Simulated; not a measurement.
**Cs2PtC2 (P-3m1) at 3 levels of theory**

One geometry, relaxed with PBE; plane waves with PAW potentials, scalar-relativistic unless the row names spin-orbit coupling. No spin polarisation but for the spin–orbit row. Gaps are the least over mesh and band path; pressure is positive in compression.

```cif
data_structure
_symmetry_space_group_name_H-M 'P-3m1'
_symmetry_Int_Tables_number 164
_cell_length_a 5.7511
_cell_length_b 5.7511
_cell_length_c 5.2467
_cell_angle_alpha 90.000
_cell_angle_beta 90.000
_cell_angle_gamma 120.000
_cell_volume 150.29
loop_
_atom_site_label
_atom_site_type_symbol
_atom_site_symmetry_multiplicity
_atom_site_Wyckoff_symbol
_atom_site_fract_x
_atom_site_fract_y
_atom_site_fract_z
_atom_site_occupancy
Cs1 Cs 2 d 0.33333 0.66667 0.27101 1
Pt1 Pt 1 a 0.00000 0.00000 0.00000 1
C1 C 2 c 0.00000 0.00000 0.37854 1
```

| level | cutoff (eV) | k mesh | gap (eV) | pressure (GPa) |
| --- | --- | --- | --- | --- |
| PBE | 420 | 6×6×6 | 1.23 | 0.0 |
| PBEsol | 420 | 6×6×6 | 1.21 | -1.8 |
| PBE with spin-orbit coupling | 420 | 6×6×6 | 0.85 | -0.1 |

Spin-orbit coupling matters for the bands of heavy elements and enters only rows that name it.

The structure comes from a proposed guess; another structure or a mixture of phases may lie lower.

Wall times with 5 atoms in the input, where recorded: PBE cell relaxation (2 runs), 17 to 56 s each; PBE single point, 2.3 min; PBEsol single point, 2.3 min; PBE single point with spin-orbit coupling, 2.5 min. They ran on one thread of Intel Xeon Platinum 8259CL (Skylake/Cascade Lake). Each time covers all that its run computed. The hosts were shared, so the times are rough. The program was a development build.
